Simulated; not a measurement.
Computed with an electronic-structure code, DFT PBE, scalar-relativistic, plane waves, PAW. All cells share a 420 eV cutoff and Γ-centred k meshes spaced about 0.3 Å⁻¹ or finer (0.25 for metals, 2π included). No spin polarisation in the final relaxations.

All energies are static (0 K, no zero-point motion). All come from trial cells, and lower structures may exist.

**Question.** These unrelaxed guesses for K₃Ba₂Ir₂ are each relaxed within their symmetry. Order them by the energy at which they end, lowest first.
A.

```cif
data_structure
_symmetry_space_group_name_H-M 'I4/mmm'
_symmetry_Int_Tables_number 139
_cell_length_a 3.8600
_cell_length_b 3.8600
_cell_length_c 27.0000
_cell_angle_alpha 90.000
_cell_angle_beta 90.000
_cell_angle_gamma 90.000
_cell_volume 402.29
loop_
_atom_site_label
_atom_site_type_symbol
_atom_site_symmetry_multiplicity
_atom_site_Wyckoff_symbol
_atom_site_fract_x
_atom_site_fract_y
_atom_site_fract_z
_atom_site_occupancy
K1 K 2 a 0.00000 0.00000 0.00000 1
K2 K 4 e 0.00000 0.00000 0.42860 1
Ba1 Ba 4 e 0.00000 0.00000 0.14300 1
Ir1 Ir 4 e 0.00000 0.00000 0.27800 1
```

B.

```cif
data_structure
_symmetry_space_group_name_H-M 'P-3m1'
_symmetry_Int_Tables_number 164
_cell_length_a 4.6000
_cell_length_b 4.6000
_cell_length_c 10.9700
_cell_angle_alpha 90.000
_cell_angle_beta 90.000
_cell_angle_gamma 120.000
_cell_volume 201.03
loop_
_atom_site_label
_atom_site_type_symbol
_atom_site_symmetry_multiplicity
_atom_site_Wyckoff_symbol
_atom_site_fract_x
_atom_site_fract_y
_atom_site_fract_z
_atom_site_occupancy
K1 K 2 d 0.33333 0.66667 0.64000 1
K2 K 1 b 0.00000 0.00000 0.50000 1
Ba1 Ba 2 c 0.00000 0.00000 0.21000 1
Ir1 Ir 2 d 0.33333 0.66667 0.03000 1
```

**Answer.** B (ends in P-3m1, 0 meV/atom), A (ends in I4/mmm, 0.32 eV/atom).

Spin–orbit coupling, which can matter for Ir, is left out. The P-3m1 cell has imaginary phonons, to 77i cm⁻¹ on its k mesh, which in a cell without a gap can be an artefact. Without a clear test, and held by symmetry: I4/mmm. Some structure types and database cells were kept out of the candidates from the start, so a known form may be missing.

Timing: 4 of the runs behind this (inputs of 7 atoms; 2 unconverged or failed) lasted 2.1 to 11 min of wall time each, on one thread of Arm Neoverse V2. Launch command: `dft run input.yaml --threads 1 --pin off --max-ram 2560MiB --backend cpu --events-out ev --progress --plain --runs-dir out`. The hosts were shared, so the times are rough. The program was a development build.
